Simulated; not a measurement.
**Relaxing SrTe (CsCl-type structure)**

The computed numbers are results of r²SCAN, scalar-relativistic (no spin polarisation) in a plane-wave PAW code at 500 eV, Γ-centred 8×8×8 mesh, 0.05 eV Gaussian smearing. The datasets are the program's generated set soft_2.

This is a trial structure: the heavier alkaline earths' oxides and chalcogenides take the rock-salt structure.

The start:

```yaml
crystal:
  lattice:
    - [3.98816, 0.00000, 0.00000]
    - [0.00000, 3.98816, 0.00000]
    - [0.00000, 0.00000, 3.98816]
  atoms:
    - { symbol: Sr, position: [0.00000, 0.00000, 0.00000] }
    - { symbol: Te, position: [0.50000, 0.50000, 0.50000] }
```

The first steps of the search for zero pressure:

```
run        level  k-mesh        kind  V (Å³/atom)  P (GPa)  gap on the mesh (eV)
  1  PBE, 420 eV   6×6×6  fixed cell        31.72      3.0                  0.36
  2  PBE, 420 eV   6×6×6  fixed cell        32.36      2.1                  0.39
```

Question: At which volume does r²SCAN reach zero pressure?

Answer: 33.90 Å³/atom, about 6.9 % over the start.

The steps that followed:

```
run        level  k-mesh        kind  V (Å³/atom)  P (GPa)  E − E(final) (meV/atom)  gap on the mesh (eV)
  3  PBE, 420 eV   6×6×6  fixed cell        34.15      0.0                        –                  0.48
  4       r²SCAN   8×8×8  fixed cell        34.15     -0.3                      0.2                  0.92
  5       r²SCAN   8×8×8  fixed cell        34.02     -0.1                      0.1                  0.92
  6       r²SCAN   8×8×8  fixed cell        33.90      0.0                      0.0                  0.91
```

The final structure (symmetry read at 0.01 Å). Symmetry: Pm-3m, No. 221, cubic system. The conventional cell has a = 4.077 Å, b = 4.077 Å, c = 4.077 Å, α = 90.00°, β = 90.00°, γ = 90.00°. Sr (site symmetry m-3m) has 8 Te at 3.53 Å as nearest neighbours. Around Te (site symmetry m-3m) lie 8 Sr at 3.53 Å. (Shells end 15 % past the nearest neighbour.)

At the final geometry the gap, band path included, is 0.91 eV. The equation of state gives B0 = 38 GPa and B0′ = 4.2. The elastic tensor is positive definite (smallest eigenvalue 3.9 GPa). Against the elements' standard states, run alike and uncorrected, the formation energy is -1.78 eV/atom. The runs in the table took roughly 0.7 core-minutes.

**Why it comes out so.**

Formal charges Sr²⁺, Te²⁻ balance and leave closed shells on every ion, so a band insulator is expected, and the gap is 0.91 eV.

Shannon's ionic radii give a check on the bond lengths: Sr²⁺ with 8 neighbours 1.26 Å + Te²⁻ 2.21 Å (six-fold value) = 3.47 Å against a computed mean of 3.53 Å. Sums and bonds agree within 3 %, so ion sizes set the bond lengths.

Kohn–Sham gaps of semilocal functionals lie under measured ones, often by a third or more. No spin–orbit coupling, a notable omission for heavy elements.
